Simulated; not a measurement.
# Cu27H4C4S: the cost of one run

Computed with an electronic-structure code (DFT PBE+D3(BJ), scalar-relativistic, plane waves, PAW, and further levels as typed in the inputs, unless a step's input says otherwise).

## (1) The system as given

The structure is monoclinic, space group Cm (No. 8). The conventional cell has a = 13.282 Å, b = 7.669 Å, c = 22.174 Å, α = 90.00°, β = 90.00°, γ = 90.00°. Around Cu (site symmetry m) lie 9 Cu at 2.56 Å. Cu (site symmetry 1) has 9 Cu at 2.56 Å as nearest neighbours. Cu (site symmetry 1) is surrounded by 12 Cu at 2.56 Å. Around Cu (site symmetry m) lie 12 Cu at 2.56 Å. Only part of the 23 independent sites is listed.

Structure file:

```cif
data_structure
_symmetry_space_group_name_H-M 'P 1'
_symmetry_Int_Tables_number 1
_cell_length_a 7.6686
_cell_length_b 7.6686
_cell_length_c 22.1742
_cell_angle_alpha 90.000
_cell_angle_beta 90.000
_cell_angle_gamma 60.000
_cell_volume 1129.30
loop_
_atom_site_label
_atom_site_type_symbol
_atom_site_fract_x
_atom_site_fract_y
_atom_site_fract_z
_atom_site_occupancy
Cu1 Cu 0.11111 0.11111 0.40588 1
Cu2 Cu 0.44444 0.11111 0.40588 1
Cu3 Cu 0.77778 0.11111 0.40588 1
Cu4 Cu 0.11111 0.44444 0.40588 1
Cu5 Cu 0.44444 0.44444 0.40588 1
Cu6 Cu 0.77778 0.44444 0.40588 1
Cu7 Cu 0.11111 0.77778 0.40588 1
Cu8 Cu 0.44444 0.77778 0.40588 1
Cu9 Cu 0.77778 0.77778 0.40588 1
Cu10 Cu 0.88889 0.22222 0.50000 1
Cu11 Cu 0.22222 0.22222 0.50000 1
Cu12 Cu 0.55556 0.22222 0.50000 1
Cu13 Cu 0.88889 0.55556 0.50000 1
Cu14 Cu 0.22222 0.55556 0.50000 1
Cu15 Cu 0.55556 0.55556 0.50000 1
Cu16 Cu 0.88889 0.88889 0.50000 1
Cu17 Cu 0.22222 0.88889 0.50000 1
Cu18 Cu 0.55556 0.88889 0.50000 1
Cu19 Cu 0.00000 0.00000 0.59412 1
Cu20 Cu 0.33333 0.00000 0.59412 1
Cu21 Cu 0.66667 0.00000 0.59412 1
Cu22 Cu 0.00000 0.33333 0.59412 1
Cu23 Cu 0.33333 0.33333 0.59412 1
Cu24 Cu 0.66667 0.33333 0.59412 1
Cu25 Cu 0.00000 0.66667 0.59412 1
Cu26 Cu 0.33333 0.66667 0.59412 1
Cu27 Cu 0.66667 0.66667 0.59412 1
S1 S 0.55556 0.55556 0.70461 1
C1 C 0.47890 0.80070 0.72303 1
C2 C 0.80070 0.47890 0.72303 1
C3 C 0.63720 0.82216 0.74269 1
C4 C 0.82216 0.63720 0.74269 1
H1 H 0.32234 0.91576 0.71850 1
H2 H 0.91576 0.32234 0.71850 1
H3 H 0.62059 0.96536 0.75652 1
H4 H 0.96536 0.62059 0.75652 1
```

## (2) Relaxing the atoms: Cu27H4C4S slab, no spin

input.yaml reads:

```yaml
crystal:
  lattice:
    - [7.668573042, 0.0, 0.0]
    - [3.834286521, 6.6411790651, 0.0]
    - [0.0, 0.0, 22.1742424462]
  atoms:
    - { symbol: Cu, position: [0.1111111111, 0.1111111111, 0.4058763235] }
    - { symbol: Cu, position: [0.4444444444, 0.1111111111, 0.4058763235] }
    - { symbol: Cu, position: [0.7777777778, 0.1111111111, 0.4058763235] }
    - { symbol: Cu, position: [0.1111111111, 0.4444444444, 0.4058763235] }
    - { symbol: Cu, position: [0.4444444444, 0.4444444444, 0.4058763235] }
    - { symbol: Cu, position: [0.7777777778, 0.4444444444, 0.4058763235] }
    - { symbol: Cu, position: [0.1111111111, 0.7777777778, 0.4058763235] }
    - { symbol: Cu, position: [0.4444444444, 0.7777777778, 0.4058763235] }
    - { symbol: Cu, position: [0.7777777778, 0.7777777778, 0.4058763235] }
    - { symbol: Cu, position: [-0.1111111111, 0.2222222222, 0.5] }
    - { symbol: Cu, position: [0.2222222222, 0.2222222222, 0.5] }
    - { symbol: Cu, position: [0.5555555556, 0.2222222222, 0.5] }
    - { symbol: Cu, position: [-0.1111111111, 0.5555555556, 0.5] }
    - { symbol: Cu, position: [0.2222222222, 0.5555555556, 0.5] }
    - { symbol: Cu, position: [0.5555555556, 0.5555555556, 0.5] }
    - { symbol: Cu, position: [-0.1111111111, 0.8888888889, 0.5] }
    - { symbol: Cu, position: [0.2222222222, 0.8888888889, 0.5] }
    - { symbol: Cu, position: [0.5555555556, 0.8888888889, 0.5] }
    - { symbol: Cu, position: [0.0, 0.0, 0.5941236765] }
    - { symbol: Cu, position: [0.3333333333, 0.0, 0.5941236765] }
    - { symbol: Cu, position: [0.6666666667, 0.0, 0.5941236765] }
    - { symbol: Cu, position: [0.0, 0.3333333333, 0.5941236765] }
    - { symbol: Cu, position: [0.3333333333, 0.3333333333, 0.5941236765] }
    - { symbol: Cu, position: [0.6666666667, 0.3333333333, 0.5941236765] }
    - { symbol: Cu, position: [0.0, 0.6666666667, 0.5941236765] }
    - { symbol: Cu, position: [0.3333333333, 0.6666666667, 0.5941236765] }
    - { symbol: Cu, position: [0.6666666667, 0.6666666667, 0.5941236765] }
    - { symbol: S, position: [0.5555555556, 0.5555555556, 0.7046122312] }
    - { symbol: C, position: [0.4789027674, 0.8007034449, 0.7230331143] }
    - { symbol: C, position: [0.8007034449, 0.4789027674, 0.7230331143] }
    - { symbol: C, position: [0.6372038889, 0.8221595505, 0.7426852397] }
    - { symbol: C, position: [0.8221595505, 0.6372038889, 0.7426852397] }
    - { symbol: H, position: [0.3223386863, 0.915758867, 0.7184951417] }
    - { symbol: H, position: [0.915758867, 0.3223386863, 0.7184951417] }
    - { symbol: H, position: [0.6205893625, 0.9653559815, 0.7565239237] }
    - { symbol: H, position: [0.9653559815, 0.6205893625, 0.7565239237] }
scf:
  occupations: { method: gaussian, width: 0.1 }
output:
  forces: true
  write_density: true
  write_potential: true
  elf: true
  volumetric_format: npy
hamiltonian:
  xc: pbe
  dispersion: d3bj
kpoints:
  mp_grid: { grid: [4, 4, 1] }
efield:
  axis: 3
  dipole_correction: true
relax:
  f_tol: 0.01
  max_steps: 70
  constraints: [{ sites: [0, 1, 2, 3, 4, 5, 6, 7, 8] }, { site: 27, fix: xy }]
```

On the command line:

```sh
$ dft run input.yaml --threads 8 --pin off --max-ram 15360MiB --backend cpu --events-out ev --progress --plain --runs-dir out
```

**Question.** How long does this run take on 8 threads of Arm Neoverse V1, shared host, and how much memory does it need?

About 13 min, with a peak of 12 GiB.
